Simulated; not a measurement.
CsH (zincblende) under strain

CsH built on the zincblende prototype, relaxed with r2SCAN. Space group F-43m (No. 216), cubic; conventional cell a = 6.990 Å, 42.70 Å³ an atom. Cs has 4 H at 3.03 Å; H has 4 Cs at 3.03 Å.

The axes x, y and z are those of this cell:
```
CELL_PARAMETERS angstrom
0.00000 3.49517 3.49517
3.49517 0.00000 3.49517
3.49517 3.49517 0.00000
ATOMIC_POSITIONS crystal
Cs 0.00000 0.00000 0.00000
H 0.25000 0.25000 0.25000
```

Unstrained: PBE gives an indirect gap of 2.871 eV, from W to X; the least direct gap is 2.909 eV at X. With r2SCAN the valence top lies at W and the conduction bottom at X, 3.144 eV higher; the smallest vertical gap, at X, is 3.180 eV. With HSE06 the valence top lies at W and the conduction bottom at X, 3.781 eV higher; the smallest vertical gap, at X, is 3.813 eV. Meshes: PBE 6×6×6, r2SCAN 6×6×6, HSE06 4×4×4. Strains are changes of length per length, and xy shears are angles. After each strain the atoms were relaxed again with r2SCAN within the symmetry that the strain leaves, so tilts or polar shifts that break it weren't tested; points keep the names that they have in the unstrained zone. No spin polarisation. The prototype was imposed, so other structures may be more stable.

Changes of the least gap in eV (an overlap counts as a negative gap):

| strain | volume change (%) | space group | PBE | r2SCAN | HSE06 | energy rise, r2SCAN (meV/atom) |
| --- | --- | --- | --- | --- | --- | --- |
| uniaxial +0.37 % along z | +0.4 | I-4m2 | – | – | -0.002 | – |
| isotropic -4.87 % on every length | -13.9 | F-43m | -0.129 | -0.154 | -0.106 | 21.4 |
| xy shear, engineering strain (angle) -5.82 % | -0.1 | Imm2 | – | – | -0.002 | – |

Uniaxial +0.37 % along z, other directions held. HSE06: the gap goes from 3.781 to 3.779 eV (-0.002 eV).

Isotropic -4.87 % on every length. HSE06: the gap goes from 3.781 to 3.675 eV (-0.106 eV). Stress change with r2SCAN, compression positive: xx +1.26, yy +1.26, zz +1.26 GPa. For HSE06, dE_g/d ln V = 0.7 eV over this step.

Xy shear, engineering strain (angle) -5.82 %. HSE06: the gap goes from 3.781 to 3.779 eV (-0.002 eV).

Spin-orbit coupling is left out.

The meshes of the hybrids are coarse, so their gaps aren't converged to the digits shown.

Wall times with 2 atoms in the input: PBE single point (2 runs), 0.74 to 1.4 s each; r2SCAN single point (2 runs), 1.7 to 3.3 s each; HSE06 single point (4 runs), 13 to 31 s each. They ran on 2 to 4 threads of Intel Xeon Platinum 8375C (Ice Lake), where recorded. Launch command of the longest: `dft run input.yaml --threads 2 --pin off --max-ram 2211MiB --backend cpu --events-out ev --progress --plain --runs-dir out`. Each time covers all that its run computed. Some hosts were shared with other jobs. The program was a development build.
